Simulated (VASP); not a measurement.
# SnS₂: vacuum levels of a slab or layer

SnS₂, sheet, 3 atoms in the cell. RPBE; PAW potentials S, Sn_d (PBE set).

Crystal: single layer, 1T (octahedral); Vacuum (Å): 25; k-point spacing in the plane (1/Å): 0.13; In-plane mesh in multiples of three: yes; Dipole correction: yes; Starting cell: layer relaxed first with the same functional.

## Input

INCAR:
```
PREC = Accurate
ENCUT = 470
EDIFF = 1E-7
ISMEAR = 0
SIGMA = 0.02
LREAL = F
LASPH = T
ALGO = Normal
NELM = 120
LWAVE = F
LCHARG = F
GGA = RP
KPAR = 4
LVHAR = T
LVACPOTAV = T
LDIPOL = T
IDIPOL = 3
DIPOL = 0.5 0.5 0.5
AMIN = 0.01
```

KPOINTS:
```
Automatic mesh
0
Gamma
  15 15 1
  0 0 0
```

POSCAR:
```
SnS2
1.0
    3.7346442467      0.0000000000      0.0000000000
   -1.8673221233      3.2342967918      0.0000000000
    0.0000000000      0.0000000000     27.9606650534
S Sn
2 1
Direct
    0.0000000000      0.0000000000      0.4470566053
    0.3333333334      0.6666666666      0.5529433947
    0.6666666667      0.3333333333      0.5000000066
```

Commands:
```
cat potpaw_PBE.64/S/POTCAR potpaw_PBE.64/Sn_d/POTCAR > POTCAR
mpirun -np 4 vasp_std > vasp.out
```

## Result

- Ionisation potential, upper and lower face (eV): 6.79, 6.79
- Electron affinity, upper and lower face (eV): 5.14, 5.14
- Gap on the mesh (eV): 1.65

Ionisation potential: 6.79 eV on both faces.

Electron affinity: 5.14 eV on both faces.

Limits: Band edges are those on the mesh, and even and odd meshes hold different points.

VASP 6.6.1 took 139 s on 4 cores (Intel Xeon Platinum 8375C @ 2.90GHz (Ice Lake)), a shared host.
